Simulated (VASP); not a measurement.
Crystal: InSbO2.

```
In Sb O
1.0
     3.80000   -3.90000    0.00000
     3.80000    3.90000    0.00000
    -3.15433    0.00000    4.74765
In Sb O
2 2 4
Direct
  0.59000 0.41000 0.25000
  0.41000 0.59000 0.75000
  0.90000 0.10000 0.75000
  0.10000 0.90000 0.25000
  0.25200 0.09800 0.71300
  0.90200 0.74800 0.78700
  0.09800 0.25200 0.21300
  0.74800 0.90200 0.28700
```

The cell was built by a generator and needn't be a form met in nature.

* Program: VASP 6.6.1
* Task: relaxation of cell and atoms
* Functional: PBE
* Potentials or basis: VASP PAW PBE potentials, release 64 (In_d, Sb, O)
* Cutoff: 520 eV
* k mesh: 3 × 3 × 3
* Occupations: gaussian, width 0.15 eV
* Spin: no spin polarisation

At the start: pressure 6.6 GPa; volume 17.59 Å³/atom.

**Question.** Where does the relaxation end?

**Answer.** Over 20 steps the energy falls by 74.8 meV/atom and the volume is 19.41 Å³/atom (+10.3 %); space group C2/c (No. 15, to 0.05 Å).

The path:
| step | energy change (eV) | largest force (eV/Å) | pressure (GPa) | volume (Å³) |
| --- | --- | --- | --- | --- |
| 1 | 0.0000 | 0.5970 | 6.56 | 140.72 |
| 2 | -0.2078 | 1.4418 | -3.61 | 155.85 |
| 3 | -0.2548 | 0.8604 | -0.81 | 150.92 |
| 4 | -0.4296 | 0.3049 | -0.04 | 154.10 |
| 5 | -0.4453 | 0.3874 | 0.23 | 155.10 |
| 6 | -0.4461 | 0.4993 | 0.32 | 155.41 |
| 7 | -0.5058 | 0.1973 | -0.84 | 157.70 |
| 8 | -0.5143 | 0.2622 | -1.32 | 158.63 |
| 9 | -0.5409 | 0.5038 | 0.71 | 155.79 |
| 10 | -0.5413 | 0.4525 | 0.44 | 156.15 |
| 11 | -0.5618 | 0.2259 | 0.12 | 155.51 |
| 12 | -0.5628 | 0.2367 | 0.01 | 155.41 |
| 13 | -0.5630 | 0.2621 | -0.23 | 155.22 |
| 14 | -0.5742 | 0.1857 | 0.29 | 154.11 |
| 15 | -0.5747 | 0.1931 | 0.41 | 153.85 |
| 16 | -0.5824 | 0.2574 | -0.26 | 154.68 |
| 17 | -0.5825 | 0.2722 | -0.26 | 154.74 |
| 18 | -0.5895 | 0.1143 | -0.15 | 154.74 |
| 19 | -0.5931 | 0.0990 | 0.21 | 154.73 |
| 20 | -0.5983 | 0.0695 | 0.07 | 155.25 |

Final structure:
```yaml
crystal:
  lattice:
    - [4.19925, -3.93620, 0.12633]
    - [4.19925, 3.93620, 0.12633]
    - [-3.30803, 0.00000, 4.59681]
  atoms:
    - { symbol: In, position: [0.60996, 0.39004, 0.25000] }
    - { symbol: In, position: [0.39004, 0.60996, 0.75000] }
    - { symbol: Sb, position: [0.89495, 0.10505, 0.75000] }
    - { symbol: Sb, position: [0.10505, 0.89495, 0.25000] }
    - { symbol: O, position: [0.22724, 0.11459, 0.71508] }
    - { symbol: O, position: [0.88541, 0.77276, 0.78492] }
    - { symbol: O, position: [0.11459, 0.22724, 0.21508] }
    - { symbol: O, position: [0.77276, 0.88541, 0.28492] }
```

Caveat: the k mesh is coarse (spacing up to 0.44 Å⁻¹), so the values aren't converged.

Run time: the PBE cell relaxation behind this (8 atoms in its input) took 3.9 min (wall time) on 2 MPI ranks of Intel Xeon Platinum 8259CL (Skylake/Cascade Lake). The command was `mpirun -np 2 vasp_std > vasp.out`. The host was shared with other jobs.
